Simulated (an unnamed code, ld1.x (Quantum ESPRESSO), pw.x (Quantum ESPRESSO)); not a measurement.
# From atom to crystal: PAW potential for Ni (Z = 28)

ld1.x (Quantum ESPRESSO) 7.5 input, shortened:

```
&input
   title='Ni', zed=28., rel=1, dft='PBE', iswitch=3,
   config='[Ar] 3d8 4s2 4p0'
 /
 &inputp
   pseudotype=3, lpaw=.true., tm=.true., lloc=-1, rcloc=1.25,
   nlcc=.true., new_core_ps=.true., rcore=1.40,
   which_augfun='BESSEL', rmatch_augfun=1.10
 /
6
4S  1  0   2.00   0.00  1.80  2.35  0.0
4S  1  0   0.00   0.65  1.80  2.35  0.0
4P  2  1   0.00   0.00  1.65  2.10  0.0
4P  2  1   0.00   2.85  1.65  2.10  0.0
3D  3  2   8.00   0.00  1.30  1.45  0.0
3D  3  2   0.00   3.05  1.30  1.45  0.0
 &test
   configts(1)='3d8 4s2 4p0'
 /
```

Atomic tests: cutoffs needed: 50 Ry and 90 Ry (the cutoffs (Ry, on a coarse ladder) from which the occupation-weighted sum of valence levels, in a spherical-Bessel basis at the reference potential, stays within 10 and 1 mRy of its value at 400 Ry); ghost test: ghost state, extra bound levels that the all-electron valence spectrum of the same l lacks: s at -59.9 eV; a true bound ghost makes a file unfit for plane-wave use (spherical-Bessel basis up to 400 Ry, 20 bohr box); configuration tests: 1 of 7 tests not solved or not reliable.

Crystal test: bcc Ni in pw.x 7.5, no spin, 16³ k-points, Fermi–Dirac smearing 0.01 Ry, cutoffs 110/880 Ry. The reference is all-electron LAPW (unnamed code) with the same functional, mesh and smearing; V0 and B0 come from Birch–Murnaghan fits to the pressures at five volumes. Errors are pseudo minus all-electron; Δ is the rms difference of the E(V) curves that follow from these fits, minima aligned, over ±6 % about the mean V0. Mesh and smearing are coarse, so the numbers serve the comparison and aren't converged zero-temperature values; the lattice is a test structure that the element need not adopt. Spin polarisation and strong correlation are left out, which matters for this element.

All-electron: a0 = 2.798 Å (V0 = 10.96 Å³/atom), B0 = 193.3 GPa.

Problem. How far does the potential miss the all-electron equation of state?

Solution. converged, but broken (pressure over 100 GPa off). The pressure does not cross zero within the volumes sampled, so no fit is given. Note: ghost state, extra bound levels that the all-electron valence spectrum of the same l lacks: s at -59.9 eV. A true bound ghost makes a file unfit for plane-wave use. Atomic configuration tests: 1 of 7 tests not solved or not reliable. A pressure error of this size marks a broken potential; the numbers have no physical meaning.

```csv
V (Å³/atom),P all-electron (GPa),P pseudo (GPa)
10.434,10.64,190.89
10.708,4.67,175.08
10.983,-0.48,160.67
11.258,-4.92,147.46
11.532,-8.74,135.86
```

Problem. At the middle volume, how do free energy and pressure move when the wave cutoff is lowered (ecutrho held at 880 Ry)?

Solution.

```
cutoff (Ry)  shift of F (meV/atom)  shift of P (GPa)
         50                +5881.6           -282.70
         66                +1165.2            -71.80
         88                 +102.5             -9.61
```

The 8 pw.x runs together took about 15 min on one core of a shared server CPU.
